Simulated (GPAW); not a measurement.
# NdN (P-6m2) in GPAW: settings compared, part 2 of 3

GPAW 26.7.0. Earlier steps stand in the parts before.

**3. Single point from a typed occupation, LDA+U, collinear spin, ferromagnetic start**

run.py

```python
import numpy as np
from ase import Atoms
from ase.units import Ha
from gpaw import PW
from gpaw.dft import DFT
from gpaw.hubbard import aoom

atoms = Atoms(['Nd', 'N'],
              cell=[[3.3862792205, 0.0, 0.0],
                    [-1.6931396103, 2.9326038293, 0.0],
                    [0.0, 0.0, 3.30484075]],
              scaled_positions=[[0.0, 0.0, 0.0],
                                [0.6666666667, 0.3333333333, 0.5]],
              pbc=True)
atoms.set_initial_magnetic_moments([3.0, 0.0])

def hold(setup, l, U, n_smm):
    """Build the Hubbard potential of this atom from a typed occupation matrix."""
    free = setup.hubbard_u.calculate

    def calculate(setup, D_sii):
        energy, dH_sii = free(setup, D_sii)
        m = 2 * l + 1
        first = np.cumsum([0] + [2 * x + 1 for x in setup.l_j])
        blocks = [slice(first[j], first[j] + m) for j, x in enumerate(setup.l_j) if x == l]
        for s, n_mm in enumerate(n_smm):
            _, V_ii = aoom(D_sii[s], l, setup.l_j, setup.n_j, setup.N0_q)
            for i1 in blocks:
                for i2 in blocks:
                    V_ii[i1, i2] *= U / Ha / 2 * (np.eye(m) - 2 * np.array(n_mm))
            dH_sii[s] = V_ii
        return energy, dH_sii

    setup.hubbard_u.calculate = calculate
    return free

# occupation matrices [spin][m][m'] in real spherical harmonics, m = -l ... l
start = {
    0: [[[0.4286, 0.0, 0.0, 0.0, 0.0, 0.0, 0.0],
         [0.0, 0.4286, 0.0, 0.0, 0.0, 0.0, 0.0],
         [0.0, 0.0, 0.4286, 0.0, 0.0, 0.0, 0.0],
         [0.0, 0.0, 0.0, 0.4286, 0.0, 0.0, 0.0],
         [0.0, 0.0, 0.0, 0.0, 0.4286, 0.0, 0.0],
         [0.0, 0.0, 0.0, 0.0, 0.0, 0.4286, 0.0],
         [0.0, 0.0, 0.0, 0.0, 0.0, 0.0, 0.4286]],
        [[0.0, 0.0, 0.0, 0.0, 0.0, 0.0, 0.0],
         [0.0, 0.0, 0.0, 0.0, 0.0, 0.0, 0.0],
         [0.0, 0.0, 0.0, 0.0, 0.0, 0.0, 0.0],
         [0.0, 0.0, 0.0, 0.0, 0.0, 0.0, 0.0],
         [0.0, 0.0, 0.0, 0.0, 0.0, 0.0, 0.0],
         [0.0, 0.0, 0.0, 0.0, 0.0, 0.0, 0.0],
         [0.0, 0.0, 0.0, 0.0, 0.0, 0.0, 0.0]]],
}

dft = DFT(atoms,
          mode=PW(600),
          xc='LDA',
          kpts={'size': (6, 6, 6), 'gamma': True},
          occupations={'name': 'methfessel-paxton', 'order': 0, 'width': 0.05},
          setups={0: ':f,6.0'},
          nbands=25,
          convergence={'density': 0.0001, 'energy': 1e-05},
          maxiter=120,
          symmetry={'point_group': False},
          converge=False,
          txt='gpaw.txt')
free = {a: hold(dft.setups[a], l, 6, start[a]) for a, l in {0: 3}.items()}
dft.converge(steps=8)
for a, calculate in free.items():
    dft.setups[a].hubbard_u.calculate = calculate
dft.converge()
print(f'Energy: {dft.calculate_energy():.6f} eV')
print('Forces (eV/A):')
print(dft.calculate_forces().round(4))
print('Stress (eV/A^3):', dft.calculate_stress().round(6))
print('Moments:', dft.magmoms()[1][:, 2].round(3))
dft.write_converged()
dft.write_gpw_file('gs.gpw')
for a, l in {0: 3}.items():
    setup = dft.setups[a]
    for s, D_ii in enumerate(dft.density.D_asii[a]):
        n_mm = aoom(D_ii, l, setup.l_j, setup.n_j, setup.N0_q)[0]
        print(f'atom {a} spin {s} trace {n_mm.trace():.4f} eigenvalues', *np.linalg.eigvalsh(n_mm).round(3))
        np.savetxt(f'occupation-{a}-{s}.dat', n_mm, fmt='%8.4f')
```

Potentials or basis: the program's PAW data sets (release 1.2.1) made for this functional, pw.

Command:

```bash
OMP_NUM_THREADS=1 python run.py
```

gpaw.txt:

```text
Diagonalizing LCAO Hamiltonian
Converting LCAO to pw mode

            N

       Nd

Atoms  # Å, Bohr magnetons
|   | symbol |        x |        y |        z |    initial magnetic moments |
|---|--------|----------|----------|----------|-----------------------------|
| 0 |     Nd | 0.000000 | 0.000000 | 0.000000 | ( 0.0000,  0.0000,  3.0000) |
| 1 |      N | 1.693140 | 0.977535 | 1.652420 | ( 0.0000,  0.0000,  0.0000) |

Unit cell  # Å
| periodic |         x |        y |        z |  lengths |     angles |
|----------|-----------|----------|----------|----------|------------|
|      yes |  3.386279 | 0.000000 | 0.000000 | 3.386279 |  90.000000 |
|      yes | -1.693140 | 2.932604 | 0.000000 | 3.386279 |  90.000000 |
|      yes |  0.000000 | 0.000000 | 3.304841 | 3.304841 | 120.000000 |

Number of symmetries: 1
Symmetry operations  # r_c * U_cc + t_c -> r_c
|   | kind |            matrix            |
|---|------|------------------------------|
| 0 |  E   |  1, 0, 0,  0, 1, 0,  0, 0, 1 |

BZ-sampling:
  Number of BZ points: 216
  Number of IBZ points: 112

  Monkhorst-Pack size: [6, 6, 6]
  Monkhorst-Pack shift: [0.08333333333333333, 0.08333333333333333, 0.08333333333333333]

K-points  # in reciprocal-cell coordinates
|     |                                coordinates |     weight |
|-----|--------------------------------------------|------------|
|   0 | (  0.00000000,   0.00000000,   0.00000000) | 0.00462963 |
|   1 | (  0.00000000,   0.00000000,   0.16666667) | 0.00925926 |
|   2 | (  0.00000000,   0.00000000,   0.33333333) | 0.00925926 |
|   3 | (  0.00000000,   0.00000000,   0.50000000) | 0.00462963 |
|   4 | (  0.00000000,   0.16666667,  -0.33333333) | 0.00925926 |
|   5 | (  0.00000000,   0.16666667,  -0.16666667) | 0.00925926 |
|   6 | (  0.00000000,   0.16666667,   0.00000000) | 0.00925926 |
|   7 | (  0.00000000,   0.16666667,   0.16666667) | 0.00925926 |
|   8 | (  0.00000000,   0.16666667,   0.33333333) | 0.00925926 |
|   9 | (  0.00000000,   0.16666667,   0.50000000) | 0.00925926 |
| ... |                                            |            |
| 111 | (  0.50000000,   0.50000000,   0.50000000) | 0.00462963 |

Plane wave coefficients: 1117
Cutoff: 600.0 eV

Spin-components: 2 (collinear spins)
Bands:           25
Projectors:      13
Spin-degeneracy: 1
Datatype:        complex128

Parallelization:
  kpt:    1
  domain: 1
  band:   1

Density:
  Valence electrons: 19.0
  Components: 2
  Grid points: [20 20 20]
  Charge: 0.0  # |e|

Potential:
  Grid points: [20 20 20]

species:
  Nd:
    name:    Neodymium
    Z:       60.0
    valence: 14
    core:    46
    charge:  0.0  # [|e|]
    Hubbard: {U: 6.0,  # eV
              l: 3,
              scale: True}
    compensation charges:
      type: gauss
      rc: 0.35  # [Å]
      lmax: 2
    cutoffs:
      filter: 1.17  # [Å]
      core: 2.06  # [Å]
    projectors
    | kind |    occ | energy [eV] | rcut [Å] |
    |------|--------|-------------|----------|
    |   5s |  2.000 |     -40.577 |    1.164 |
    |   6s |  2.000 |      -3.635 |    1.164 |
    |   5p |  6.000 |     -22.165 |    1.164 |
    |   6p |  0.000 |      -1.278 |    1.164 |
    |   5d |  0.000 |      -2.056 |    1.164 |
    |   4f |  4.000 |      -1.935 |    1.164 |
    |    d |        |      25.155 |    1.164 |
    |    f |        |      25.276 |    1.164 |

    Using partial waves for Nd as LCAO basis

  N:
    name:    Nitrogen
    Z:       7.0
    valence: 5
    core:    2
    charge:  0.0  # [|e|]
    compensation charges:
      type: gauss
      rc: 0.18  # [Å]
      lmax: 2
    cutoffs:
      filter: 1.11  # [Å]
      core: 0.96  # [Å]
    projectors
    | kind |    occ | energy [eV] | rcut [Å] |
    |------|--------|-------------|----------|
    |   2s |  2.000 |     -18.420 |    0.603 |
    |   2p |  3.000 |      -7.237 |    0.529 |
    |    s |        |       8.791 |    0.603 |
    |    p |        |      19.974 |    0.529 |
    |    d |        |       0.000 |    0.577 |

    Using partial waves for N as LCAO basis

Reference energy: -263164.377518  # eV

eigensolver:
  PPCG
  Converge bands: occupied
  niter=2

density mixing:
  MSR1-Mixer
  Pratt-step length: 0.05
  Maximum mixing coefficient: 0.75
  Old densities: 10
  SVD Regularization: 0.005
  Good broyden scale: 1.0
  Trust region scale: 1.0
  Backstep threshold: 4.0
  History deletion threshold: 6.0
  Fourier metric: weight=20.0, sigma=0.015

occupation numbers:
  Methfessel-Paxton:
    width: 0.0500  # eV
    order: 0

poisson solver:
  ecut: 4800.0  # eV

xc functional:
  name: None

convergence criteria:
- Maximum integral of absolute [dens]ity change: 0.0001 electrons / valence electron
- Maximum [total energy] change in last 3 cyles: 1e-05 eV / valence electron
- Maximum integral of absolute [eigenst]ate change: 4e-08 eV^2 / valence electron
maximum number of iterations: 120

SCF iterations
|iter     | |      energy | eigst |  dens |  magmom |
|---------|-|-------------|-------|-------|---------|
|iter:   1| |  -25.547691 | -0.04 |       |  +3.0057|
|iter:   2| |  -18.460572 | -1.49 | -0.35 |  +2.8882|
|iter:   3| |  -22.447732 | +0.02 | -0.46 |  +2.4663|
|iter:   4| |  -12.332595 | -0.81 | -0.20 |  +2.8367|
|iter:   5| |  -12.303443 | -2.20 | -1.00 |  +2.8829|
|iter:   6| |  -12.281203 | -1.29 | -1.06 |  +3.1760|
|iter:   7| |  -12.440332 | -2.19 | -1.29 |  +3.0936|
convergence criteria:
- Maximum integral of absolute [dens]ity change: 0.0001 electrons / valence electron
- Maximum [total energy] change in last 3 cyles: 1e-05 eV / valence electron
- Maximum integral of absolute [eigenst]ate change: 4e-08 eV^2 / valence electron
maximum number of iterations: 120

SCF iterations
|iter     | |      energy | eigst |  dens |  magmom |
|---------|-|-------------|-------|-------|---------|
|iter:   1| |  -12.283565 | -5.30 |       |  +2.9090|
|iter:   2| |  -13.323839 | -3.28 | -1.45 |  +2.9136|
|iter:   3| |  -13.389746 | -4.79 | -1.27 |  +2.9148|
|iter:   4| |  -13.929472 | -3.17 | -1.25 |  +2.9244|
|iter:   5| |  -14.175590 | -3.61 | -1.26 |  +2.9282|
|iter:   6| |  -14.512718 | -3.45 | -1.30 |  +2.9350|
|iter:   7| |  -14.960526 | -3.12 | -1.34 |  +2.9459|
|iter:   8| |  -15.316701 | -3.39 | -1.42 |  +2.9602|
|iter:   9| |  -15.646195 | -3.10 | -1.51 |  +2.9752|
|iter:  10| |  -15.808532 | -3.48 | -1.69 |  +2.9936|
|iter:  11| |  -15.804394 | -4.21 | -1.93 |  +2.9974|
|iter:  12| |  -15.850135 | -3.57 | -1.89 |  +3.0054|
|iter:  13| |  -15.849463 | -3.68 | -2.24 |  +3.0131|
|iter:  14| |  -15.854492 | -4.43 | -2.51 |  +3.0075|
|iter:  15| |  -15.855091 | -5.34 | -2.90 |  +3.0064|
|iter:  16| |  -15.855334 | -6.41 | -3.48 |  +3.0070|
|iter:  17| |  -15.855847 | -6.36 | -3.68 |  +3.0073|
|iter:  18| |  -15.857960 | -5.63 | -3.71 |  +3.0075|
|iter:  19| |  -15.856958 | -6.38 | -3.48 |  +3.0073|
|iter:  20| |  -15.855735 | -5.99 | -3.59 |  +3.0072|
|iter:  21| |  -15.854884 | -5.92 | -3.72 |  +3.0071|
|iter:  22| |  -15.854684 | -6.61 | -3.86 |  +3.0073|
|iter:  23| |  -15.855539 | -5.76 | -3.79 |  +3.0072|
|iter:  24| |  -15.854773 | -5.94 | -3.76 |  +3.0073|
|iter:  25| |  -15.854715 | -7.53c| -3.81 |  +3.0073|
|iter:  26| |  -15.854814c| -7.36 | -3.84 |  +3.0073|
|iter:  27| |  -15.855168 | -6.44 | -3.80 |  +3.0073|
|iter:  28| |  -15.855864 | -6.24 | -3.82 |  +3.0073|
|iter:  29| |  -15.855216 | -6.34 | -3.68 |  +3.0072|
|iter:  30| |  -15.854818 | -6.41 | -3.85 |  +3.0073|
|iter:  31| |  -15.855403 | -6.15 | -3.99 |  +3.0073|
|iter:  32| |  -15.856302 | -6.14 | -3.83 |  +3.0073|
|iter:  33| |  -15.855087 | -5.82 | -3.66 |  +3.0073|
|iter:  34| |  -15.854540 | -5.74 | -3.89 |  +3.0073|
|iter:  35| |  -15.854530 | -7.10 | -4.16c|  +3.0073|
|iter:  36| |  -15.854537c| -7.34 | -4.55c|  +3.0073|
|iter:  37| |  -15.854538c| -7.26 | -4.37c|  +3.0073|
|iter:  38| |  -15.854525c| -7.22 | -4.58c|  +3.0073|
|iter:  39| |  -15.854524c| -8.23c| -4.63c|  +3.0073|
SCF steps: 39
Energy contributions relative to reference atoms: (reference = -263164.377518)

Energy contributions:
  Kinetic:         -50.557814
  Coulomb:          41.949732
  Zero:              2.364384
  External:          0.000000
  Xc:               -9.610530
  Entropy:          -0.000591
  Spinorbit:         0.000000
  ----------------------------
  Free energy:     -15.854819
  Extrapolated:    -15.854524

Forces  # eV/Ang
|        x |        y |        z |
|----------|----------|----------|
|  0.00000 | -0.00000 |  0.00000 |  # Nd   0
| -0.00006 |  0.00007 | -0.00000 |  # N    1

Stress tensor  # eV/Ang^3
|         x |         y |         z |
|-----------|-----------|-----------|
|  0.036774 | -0.000000 | -0.000000 |
| -0.000000 |  0.036806 |  0.000000 |
| -0.000000 |  0.000000 |  0.155994 |

Total magnetic moment: (0.000000, 0.000000, 3.007284)

Local magnetic moments
|        x |        y |         z |
|----------|----------|-----------|
| 0.000000 | 0.000000 |  2.959275 |  # Nd   0
| 0.000000 | 0.000000 | -0.043046 |  # N    1

Fermi level: 10.685
Eigenvalues  # (at kpt = [0.000, 0.000, 0.000])
| band index |      eig [eV] | occ [0-1] |      eig [eV] | occ [0-1] |
|------------|---------------|-----------|---------------|-----------|
|          0 |       -26.564 |     1.000 |       -25.268 |     1.000 |
|        ... |               |           |               |           |
|          2 |        -6.526 |     1.000 |        -5.352 |     1.000 |
|          3 |        -6.526 |     1.000 |        -5.351 |     1.000 |
|          4 |        -1.676 |     1.000 |        -1.710 |     1.000 |
|          5 |         6.427 |     1.000 |         9.573 |     1.000 |
|          6 |         7.665 |     1.000 |         9.573 |     1.000 |
|          7 |         8.137 |     1.000 |        10.529 |     1.000 |
[... 8 lines left out ...]
|         16 |        14.446 |     0.000 |        16.920 |     0.000 |
|         17 |        16.421 |     0.000 |        17.090 |     0.000 |
|        ... |               |           |               |           |
|         24 |        27.004 |     0.000 |        27.505 |     0.000 |

No gap
No difference between direct/indirect transitions
Writing to gs.gpw (mode='')

  __  _  _
 | _ |_)|_||  |
 |__||  | ||/\| - 26.7.0

Input parameters:
  mode=PW(ecut=600.0),
  convergence={'density': 0.0001, 'energy': 1e-05},
  kpts=MonkhorstPack(size=(6, 6, 6), gamma=True),
  maxiter=120,
  nbands=25,
  occupations=Occupations(name='methfessel-paxton', order=0, width=0.05),
  setups={0: ':f,6.0'},
  symmetry=Symmetry(point_group=False),
  xc=XC(name='LDA')
# Writing to gs.gpw (mode='')
```

It took 11 min on 1 thread of Intel Xeon at 2.50GHz (Skylake/Cascade Lake), shared host; peak memory 0.29 GiB.

What came out:

```
Free energy            : -15.8548 eV
Pressure               : -12.3 GPa
Band gap on the k mesh : none (metal or under the smearing width)
Net moment             : 3.01 μB per cell
Site moments           : Nd +2.96; N -0.04 μB
```

Eigenvalues of the final occupation matrices:
```
   site  spin  trace                         eigenvalues
atom 1      1   3.19  0.02 0.02 0.02 0.02 1.03 1.04 1.05
atom 1      2   0.05  0.00 0.00 0.01 0.01 0.01 0.01 0.01
```

Caveat: the cutoff is short for stress and forces, so pressures can be off by a GPa or more; one-centre terms of the f shell are cut off; the occupation matrix was held by a function in the script for the first cycles and then freed; the end state hangs on it; the magnetic or orbital state may not be the lowest; spin-orbit coupling is left out, which moves the levels of the heavy elements. The state reached can hang on the start; a lower one may exist.

[end of part 2 of 3]
